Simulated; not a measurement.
An input:

```yaml
crystal:
  lattice:
    - [-2.8599465512, 2.8596581342, 1.2154136689]
    - [2.8596581342, -2.8599465512, 1.2154136689]
    - [1.6333197352, 1.6333197352, -1.2159419052]
  atoms:
    - { symbol: Mn, position: [0.9999867993, 1.32007e-05, 1.0], spin: 0.519 }
    - { symbol: Mn, position: [0.7500132007, 0.2499867993, 0.5], spin: 0.519 }
hamiltonian:
  xc: pbe
  pseudopotentials:
    kind: paw
    paw:
      Mn: "pseudopotentials/Mn.paw"
basis:
  ecutwfc: 420
  fft_grid_basis: typed
kpoints:
  mp_grid: { grid: [17, 17, 15], shift: [0, 0, 0] }
magnetization:
  spin_polarized: true
scf:
  occupations: { method: fermi_dirac, width: 0.05 }
  lower_state_search: "off"
output:
  stress: true
```

and its output:

```
Engine: dft, x86_64-unknown-linux-gnu
Pseudopotentials: kind: paw
Pseudopotential: Mn, paw, valence charge 15, recommended cutoff 420 eV (normal) 
Functional definition: PBE
  parameter kappa = 0.804
  parameter beta = 0.06672455060314922
  exchange = pbe_x(kappa = kappa, mu = beta*pi^2/3)
  correlation = pbe_c(beta = beta)
Crystal: 2 atoms, lattice volume = 22.707 Å³
Basis set: ecut = 420 eV, 431 PW (Γ)
Bands: 20, of which v1, the nominal top of the filled ones, is band 15 counted from 1 (14 counted from 0)
Symmetry: 4 space group operations
Space group: C2/c (ITA 15), of the structure as read, at distance tolerance 2.8e-5 Å
Magnetic group: BNS 15.85 (UNI 92), of the structure as read, at distance tolerance 2.8e-5 Å
k-points: 1152 of 4335
Non-local potential: Mn, projectors of the file, l = 0: 3, l = 1: 2, l = 2: 3, l = 3: 1
PAW form: soft (Blöchl's): semilocal exchange-correlation on the pseudo side does not see the compensation charge
PAW one-centre angular grid: Mn, 590 points (default); XC on 64 Gauss nodes
Initial density: superposition of atomic densities (chi_scale 0.1, normalization cell)
Starting moments: Σ|m| = 1.038 μB on 2 of 2 sites
Initial wavefunctions: pseudopotential atomic-orbital guess
Functional: x = pbe(κ = 0.804, μ = 0.2195149727645171), c = pbe(β = 0.06672455060314922)
SCF iter   1: F=—  HF=-7797.893224 eV  |F-HF|=—  |Δ(HF+E_count)|=         —  Δρ=6.59e-2 (↑6.59e-2 ↓5.39e-2)  dr2=2.19e0  dr2_m=1.81e-2  M=0.841 μB ∫|m|=0.842 μB  β_m=0.30  ethr=3.10e-3  ⟨swp⟩=3.2  Hψ=166522  notcnv=0
SCF iter   2: F=—  HF=-7797.418661 eV  |F-HF|=—  |Δ(HF+E_count)|=   4.75e-1  Δρ=2.63e-2 (↑2.63e-2 ↓2.44e-2)  dr2=3.95e-1  dr2_m=5.32e-3  M=0.866 μB ∫|m|=0.869 μB  β_m=0.30  ethr=3.10e-3  ⟨swp⟩=3.5  Hψ=96821  notcnv=0  defer=15
SCF iter   3: F=—  HF=-7797.317189 eV  |F-HF|=—  |Δ(HF+E_count)|=   1.01e-1  Δρ=1.00e-2 (↑6.72e-3 ↓1.00e-2)  dr2=1.75e-2  dr2_m=2.33e-3  M=0.893 μB ∫|m|=0.900 μB  β_m=0.30  ethr=1.32e-3  ⟨swp⟩=2.0  Hψ=72044  notcnv=0  defer=15
SCF iter   4: F=—  HF=-7797.319742 eV  |F-HF|=—  |Δ(HF+E_count)|=   2.55e-3  Δρ=3.18e-3 (↑3.18e-3 ↓3.00e-3)  dr2=2.32e-4  dr2_m=1.81e-3  M=0.900 μB ∫|m|=0.909 μB  β_m=1.00  ethr=5.84e-5  ⟨swp⟩=3.0  Hψ=106979  notcnv=0  defer=15
SCF iter   5: F=—  HF=-7797.323903 eV  |F-HF|=—  |Δ(HF+E_count)|=   4.16e-3  Δρ=2.96e-3 (↑2.96e-3 ↓1.17e-3)  dr2=6.78e-4  dr2_m=7.93e-4  M=0.920 μB ∫|m|=0.936 μB  β_m=1.00  ethr=7.74e-7  ⟨swp⟩=2.3  Hψ=84626  notcnv=0  defer=15
SCF iter   6: F=—  HF=-7797.325329 eV  |F-HF|=—  |Δ(HF+E_count)|=   1.43e-3  Δρ=1.81e-3 (↑1.81e-3 ↓1.04e-3)  dr2=1.41e-4  dr2_m=4.03e-4  M=0.940 μB ∫|m|=0.959 μB  β_m=1.00  ethr=7.74e-7  ⟨swp⟩=2.3  Hψ=84340  notcnv=0  defer=15
SCF iter   7: F=—  HF=-7797.326201 eV  |F-HF|=—  |Δ(HF+E_count)|=   8.72e-4  Δρ=1.46e-3 (↑1.46e-3 ↓1.07e-3)  dr2=3.23e-5  dr2_m=3.29e-4  M=0.959 μB ∫|m|=0.980 μB  β_m=1.00  ethr=4.69e-7  ⟨swp⟩=2.5  Hψ=72239  notcnv=0  defer=15
SCF iter   8: F=—  HF=-7797.326873 eV  |F-HF|=—  |Δ(HF+E_count)|=   6.72e-4  Δρ=1.29e-3 (↑1.09e-3 ↓1.29e-3)  dr2=8.04e-6  dr2_m=2.93e-4  M=0.979 μB ∫|m|=1.000 μB  β_m=1.00  ethr=1.08e-7  ⟨swp⟩=2.5  Hψ=83068  notcnv=0  defer=15
SCF iter   9: F=—  HF=-7797.327510 eV  |F-HF|=—  |Δ(HF+E_count)|=   6.36e-4  Δρ=1.21e-3 (↑1.20e-3 ↓1.21e-3)  dr2=4.54e-6  dr2_m=2.97e-4  M=0.998 μB ∫|m|=1.019 μB  β_m=1.00  ethr=2.68e-8  ⟨swp⟩=2.0  Hψ=78676  notcnv=0  defer=15
SCF iter  10: F=—  HF=-7797.328027 eV  |F-HF|=—  |Δ(HF+E_count)|=   5.18e-4  Δρ=1.27e-3 (↑1.27e-3 ↓1.19e-3)  dr2=1.71e-5  dr2_m=2.97e-4  M=1.018 μB ∫|m|=1.039 μB  β_m=1.00  ethr=1.51e-8  ⟨swp⟩=2.2  Hψ=79612  notcnv=0  defer=15
SCF iter  11: F=—  HF=-7797.328501 eV  |F-HF|=—  |Δ(HF+E_count)|=   4.74e-4  Δρ=1.35e-3 (↑1.35e-3 ↓1.09e-3)  dr2=2.78e-5  dr2_m=2.89e-4  M=1.037 μB ∫|m|=1.059 μB  β_m=1.00  ethr=1.51e-8  ⟨swp⟩=2.1  Hψ=83485  notcnv=0  defer=15
SCF iter  12: F=—  HF=-7797.328916 eV  |F-HF|=—  |Δ(HF+E_count)|=   4.15e-4  Δρ=1.37e-3 (↑1.37e-3 ↓1.06e-3)  dr2=3.73e-5  dr2_m=2.79e-4  M=1.055 μB ∫|m|=1.078 μB  β_m=1.00  ethr=1.51e-8  ⟨swp⟩=2.2  Hψ=80254  notcnv=0  defer=15
SCF iter  13: F=—  HF=-7797.329294 eV  |F-HF|=—  |Δ(HF+E_count)|=   3.78e-4  Δρ=1.35e-3 (↑1.35e-3 ↓1.04e-3)  dr2=4.15e-5  dr2_m=2.66e-4  M=1.073 μB ∫|m|=1.097 μB  β_m=1.00  ethr=1.51e-8  ⟨swp⟩=2.1  Hψ=79037  notcnv=0  defer=15
SCF iter  14: F=—  HF=-7797.329665 eV  |F-HF|=—  |Δ(HF+E_count)|=   3.71e-4  Δρ=1.52e-3 (↑1.52e-3 ↓1.06e-3)  dr2=9.73e-5  dr2_m=2.70e-4  M=1.092 μB ∫|m|=1.115 μB  β_m=1.00  ethr=1.51e-8  ⟨swp⟩=2.2  Hψ=79986  notcnv=0  defer=15
SCF iter  15: F=—  HF=-7797.329991 eV  |F-HF|=—  |Δ(HF+E_count)|=   3.26e-4  Δρ=1.50e-3 (↑1.50e-3 ↓1.02e-3)  dr2=1.07e-4  dr2_m=2.52e-4  M=1.109 μB ∫|m|=1.133 μB  β_m=0.30  ethr=1.51e-8  ⟨swp⟩=2.1  Hψ=80118  notcnv=0  defer=15
Mixer restart at iter 15: flushing history
spin-set hold released at iteration 15 (site moments' squared step at or under half its running peak, from the soft ceiling on): the magnetisation degrees of freedom join the quasi-Newton model from the next iteration; the mixer history was flushed
SCF iter  16: F=—  HF=-7797.330460 eV  |F-HF|=—  |Δ(HF+E_count)|=   4.69e-4  Δρ=1.65e-3 (↑1.65e-3 ↓1.55e-3)  dr2=2.56e-5  dr2_m=5.03e-4  M=1.121 μB ∫|m|=1.146 μB  β_m=0.65  ethr=1.51e-8  ⟨swp⟩=2.5  Hψ=85776  notcnv=0  defer=15
SCF iter  17: F=—  HF=-7797.331260 eV  |F-HF|=—  |Δ(HF+E_count)|=   8.01e-4  Δρ=2.59e-3 (↑2.59e-3 ↓2.16e-3)  dr2=3.26e-5  dr2_m=1.17e-3  M=1.156 μB ∫|m|=1.182 μB  β_m=0.82  ethr=1.51e-8  ⟨swp⟩=2.9  Hψ=92412  notcnv=0  defer=15
SCF iter  18: F=—  HF=-7797.331641 eV  |F-HF|=—  |Δ(HF+E_count)|=   3.80e-4  Δρ=2.60e-3 (↑2.60e-3 ↓2.46e-3)  dr2=6.01e-6  dr2_m=1.33e-3  M=1.181 μB ∫|m|=1.207 μB  β_m=0.06  ethr=1.51e-8  ⟨swp⟩=2.5  Hψ=87186  notcnv=0  defer=15
SCF iter  19: F=—  HF=-7797.331652 eV  |F-HF|=—  |Δ(HF+E_count)|=   1.15e-5  Δρ=1.83e-3 (↑1.68e-3 ↓1.83e-3)  dr2=2.79e-5  dr2_m=6.17e-4  M=1.187 μB ∫|m|=1.214 μB  β_m=0.08  ethr=1.51e-8  ⟨swp⟩=2.1  Hψ=82970  notcnv=0  defer=15
Error: SIGTERM received: cancelled by the caller after 19 completed SCF iterations
```

The run was cut off at its time limit.

Time and hardware: the PBE equation of state behind this (2 atoms in its input) was stopped at its time limit after 2.5 min of wall time on one thread of Intel Xeon Platinum 8259CL (Skylake/Cascade Lake). The command was `dft run input.yaml --threads 1 --pin off --max-ram 3584MiB --backend cpu --events-out ev --progress --plain --runs-dir out`. The host was shared, so the time is rough. The program was a development build.
